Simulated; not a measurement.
Molecular dynamics on a 2×2×1 supercell (16 atoms) of BaSrO2 (ordering on rocksalt), relaxed with r2SCAN. Forces come from r2SCAN: a Langevin thermostat at fixed volume, 200 K, steps of 3 fs. Computed, non-magnetic; the trajectory is short and the cell small, so nothing here is a converged average. The structure comes from a prototype and may be hypothetical.

```yaml
crystal:
  lattice:
    - [7.5991406734, 0.0, 0.0]
    - [0.0, 7.5991406734, 0.0]
    - [0.0, 0.0, 5.3684697023]
  atoms:
    - { symbol: Sr, position: [0.0, 0.0, 0.0] }
    - { symbol: O, position: [0.0, 0.0, 0.5] }
    - { symbol: Ba, position: [0.25, 0.25, 0.5] }
    - { symbol: O, position: [0.25, 0.25, 0.0] }
    - { symbol: Sr, position: [0.0, 0.5, 0.0] }
    - { symbol: O, position: [0.0, 0.5, 0.5] }
    - { symbol: Ba, position: [0.25, 0.75, 0.5] }
    - { symbol: O, position: [0.25, 0.75, 0.0] }
    - { symbol: Sr, position: [0.5, 0.0, 0.0] }
    - { symbol: O, position: [0.5, 0.0, 0.5] }
    - { symbol: Ba, position: [0.75, 0.25, 0.5] }
    - { symbol: O, position: [0.75, 0.25, 0.0] }
    - { symbol: Sr, position: [0.5, 0.5, 0.0] }
    - { symbol: O, position: [0.5, 0.5, 0.5] }
    - { symbol: Ba, position: [0.75, 0.75, 0.5] }
    - { symbol: O, position: [0.75, 0.75, 0.0] }
kpoints:
  mp_grid: { grid: [2, 2, 2] }
hamiltonian:
  xc: r2scan
scf:
  occupations: { method: fermi_dirac, width: 0.02 }
md:
  ensemble: nvt_langevin
  temperature: 200
  timestep: 3.0
  n_steps: 30
  initial_velocities: maxwell_boltzmann
  seed: 5213
```

Command: `dft run input.yaml --threads 4 --pin off --max-ram 3686MiB --backend cpu --events-out ev --progress --plain --runs-dir out`. Wall time 3.7 min on 4 threads of Arm Neoverse V2, on a shared host; peak host memory 1.6 GiB.

| step | t (fs) | T (K) | free energy F from step 0 (meV/atom) | kinetic energy (meV/atom) | largest force (eV/Å) |
| --- | --- | --- | --- | --- | --- |
| 0 | 0 | 188 | 0.0 | 24.2 | 0.00 |
| 1 | 3 | 178 | 0.2 | 23.1 | 0.11 |
| 2 | 6 | 202 | 1.0 | 26.1 | 0.22 |
| 3 | 9 | 171 | 2.2 | 22.1 | 0.34 |
| 4 | 12 | 153 | 3.6 | 19.8 | 0.44 |
| 5 | 15 | 132 | 5.2 | 17.1 | 0.54 |
| 6 | 18 | 120 | 6.9 | 15.6 | 0.63 |
| 7 | 21 | 101 | 8.5 | 13.0 | 0.70 |
| 8 | 24 | 103 | 10.0 | 13.3 | 0.75 |
| 9 | 27 | 104 | 11.4 | 13.4 | 0.79 |
| 10 | 30 | 107 | 12.7 | 13.8 | 0.80 |
| 11 | 33 | 96 | 13.6 | 12.4 | 0.79 |
| 12 | 36 | 102 | 14.1 | 13.1 | 0.75 |
| 13 | 39 | 103 | 14.4 | 13.3 | 0.69 |
| 14 | 42 | 111 | 14.3 | 14.4 | 0.72 |
| 15 | 45 | 106 | 14.1 | 13.7 | 0.74 |
| 16 | 48 | 132 | 13.9 | 17.1 | 0.76 |
| 17 | 51 | 149 | 13.5 | 19.3 | 0.75 |
| 18 | 54 | 188 | 13.1 | 24.4 | 0.72 |
| 19 | 57 | 203 | 13.0 | 26.3 | 0.68 |
| 20 | 60 | 176 | 13.3 | 22.7 | 0.63 |
| 21 | 63 | 172 | 14.0 | 22.2 | 0.59 |
| 22 | 66 | 184 | 15.1 | 23.8 | 0.56 |
| 23 | 69 | 197 | 16.4 | 25.4 | 0.59 |
| 24 | 72 | 188 | 18.1 | 24.2 | 0.67 |
| 25 | 75 | 192 | 19.7 | 24.8 | 0.75 |
| 26 | 78 | 182 | 21.3 | 23.5 | 0.80 |
| 27 | 81 | 189 | 22.5 | 24.4 | 0.84 |
| 28 | 84 | 191 | 23.5 | 24.7 | 0.84 |
| 29 | 87 | 219 | 24.4 | 28.3 | 0.82 |
| 30 | 90 | 215 | 25.2 | 27.8 | 0.80 |

The temperature starts at 188 K, is lowest at step 11 (96 K, 33 fs) and ends at 215 K. The atoms start on their lattice sites with kinetic energy alone, so much of it first passes into potential energy. By the last step the atoms have moved 0.18 Å in the root mean square, the drift of the whole cell taken out, 0.35 Å at most.

Positions (Å) and forces (eV/Å) at step 30:
```
Sr  -0.011  -0.024  -0.051    -0.448   0.105   0.344
O   -0.079  -0.092   2.692     0.299  -0.069   0.061
Ba   1.787   1.884   2.781    -0.051  -0.163  -0.533
O    2.101   2.125   0.068    -0.268  -0.014  -0.180
Sr   0.050   3.826   0.005    -0.093  -0.187   0.103
O   -0.055   3.887   2.876     0.278  -0.012  -0.028
Ba   1.923   5.615   2.606    -0.036   0.473   0.639
O    1.909   5.901   0.104     0.129  -0.159  -0.517
Sr   3.725   0.084  -0.054     0.285  -0.091   0.396
O    3.718   0.130   2.866    -0.120  -0.461  -0.086
Ba   5.598   1.899   2.669     0.459  -0.404   0.356
O    6.004   2.016   0.179    -0.208   0.135  -0.694
Sr   3.818   3.898   0.053     0.050  -0.295  -0.042
O    3.766   3.646   2.506    -0.128   0.706   0.265
Ba   5.698   5.623   2.707    -0.176   0.595  -0.095
O    5.639   5.887   0.014     0.028  -0.160   0.008
```
